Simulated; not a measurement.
Computed with DFT PBE, scalar-relativistic, plane waves, PAW. Settings: cutoff 420 eV, Γ-centred meshes spaced at most about 0.3 Å⁻¹, and about 0.25 Å⁻¹ or finer for metals (2π included), Gaussian smearing. No spin polarisation.

These are static total energies at zero pressure.

Two forms of La2ZrO4 were relaxed alike.

A.

```xyz
7
Lattice="-2.0774 2.0774 6.9789 2.0774 -2.0774 6.9789 2.0774 2.0774 -6.9789" Properties=species:S:1:pos:R:3 pbc="T T T"
La    0.0000    0.0000    4.6723
La    0.0000    0.0000    9.2855
Zr    0.0000    0.0000    0.0000
O     0.0000    2.0774    0.0000
O     2.0774    0.0000    0.0000
O     0.0000    2.0774    3.4894
O     2.0774    0.0000    3.4894
```

B.

```xyz
7
Lattice="-2.0794 2.0794 6.3800 2.0794 -2.0794 6.3800 2.0794 2.0794 -6.3800" Properties=species:S:1:pos:R:3 pbc="T T T"
La    0.0000    0.0000    8.3222
La    0.0000    0.0000    4.4378
Zr    0.0000    0.0000    0.0000
O     0.0000    0.0000   10.5978
O     0.0000    0.0000    2.1622
O     0.0000    2.0794    0.0000
O     2.0794    0.0000    0.0000
```

Task: Which form is favoured at zero pressure, and by what margin per atom?

Result: A is lower, by 114 meV/atom. A has space group I4/mmm (No. 139), 17.2 Å³/atom and a gap of 0.33 eV on its mesh; B has space group I4/mmm (No. 139), 15.8 Å³/atom and no gap. Counting O atoms around La and Zr (those within 1.25 times the shortest such distance or 1.15 times the sum of covalent radii; a plus sign parts nearer from farther groups), A has La 4+4, Zr 4 and B has La 1+8, Zr 6. The lower one is the more open, so pressure narrows the difference. Both come from invented guesses. The lowest form computed isn't among them: it has space group Pbam (No. 55), 15.3 Å³/atom and lies 10 meV/atom below the best shown.

Kohn–Sham gaps at this level usually fall short of measured ones. Cells relaxed within their symmetry can be saddle points. Some structure types and database cells were kept out of the candidates from the start, so a known form may be missing.
